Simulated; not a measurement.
The calculation used an electronic-structure code, DFT PBE, scalar-relativistic, plane waves, PAW. Settings: cutoff 420 eV, Γ-centred meshes spaced at most about 0.3 Å⁻¹, and about 0.25 Å⁻¹ or finer for metals (2π included), Gaussian smearing. Spin is collinear in cells that carry moments; the others ran without spin or lost their moments.

Each guess is relaxed in cell and atoms at zero pressure, on a coarse mesh first where it starts far from rest and then on a converged one. The steps can't lower the symmetry of the start, but it can rise. Energies are static (0 K, no zero-point motion).

Two unrelaxed guesses for TiSiTe₄:

A.

```
Ti Si Te
1.0
     0.00000    4.22930    4.22930
     4.22930    0.00000    4.22930
     4.22930    4.22930    0.00000
Ti Si Te
1 1 4
Direct
  0.75000 0.75000 0.75000
  0.00000 0.00000 0.00000
  0.37592 0.37592 0.87224
  0.87224 0.37592 0.37592
  0.37592 0.37592 0.37592
  0.37592 0.87224 0.37592
```

B.

```
Ti Si Te
1.0
     4.34434    0.00000    0.00000
    -2.17217    3.76231    0.00000
     0.00000    0.00000   10.00116
Ti Si Te
1 1 4
Direct
  0.00000 0.00000 0.87370
  0.00000 0.00000 0.44046
  0.33333 0.66667 0.42329
  0.66667 0.33333 0.42329
  0.33333 0.66667 0.93293
  0.66667 0.33333 0.93293
```

**Question.** Do they relax into the same structure? If not, which is lower?

**Answer.** No. B ends lower, by 0.62 eV/atom. A: F-43m at 25.2 Å³/atom → F-43m at 28.4 Å³/atom; B: P6mm at 27.2 Å³/atom → P6mm at 28.9 Å³/atom. The shortest distance is 3.10 Å (Te–Te) in the end of A and 2.58 Å (Ti–Si) in the end of B. The end of B holds Te–Te nets (shortest 3.00 Å); in the end of A the shortest Te–Te distance is 3.10 Å, near bonding range too. End of A. Conventional cell: a = 8.802 Å. Ti is surrounded by 12 Te at 3.65 Å and 4 Si at 3.81 Å; around Te lie 6 Te at 3.10–3.12 Å, 3 Ti at 3.65 Å and 3 Si at 3.65 Å; Si is surrounded by 12 Te at 3.65 Å and 4 Ti at 3.81 Å (long against the sum of covalent radii). End of B. Conventional cell: a = 5.202 Å, c = 7.395 Å. Around Ti lie 1 Si at 2.58 Å and 6 Te at 3.01 Å; Si is surrounded by 1 Ti at 2.58 Å and 6 Te at 3.14 Å; around Te on its first site lie 3 Te at 3.00 Å, 3 Si at 3.14 Å and 2 Te at 3.67–3.73 Å; 1 more site not described.

Ends held by symmetry can be saddle points. Neither end is the lowest form computed: that has Ti and Si ordered on rutile sites, space group Cmmm (No. 65) and lies 0.45 eV/atom below the better end. Even the lowest of the cells shown lies +0.30 eV/atom against the elements. Weakly bound directions are ill-defined at this level, which has no dispersion term (P6mm), and this can change margins and order among such cells. Spin–orbit coupling, which can matter for Te, is left out. Another magnetic order may lie lower. Some candidate types were left out of the draw beforehand, so a known form may be missing.
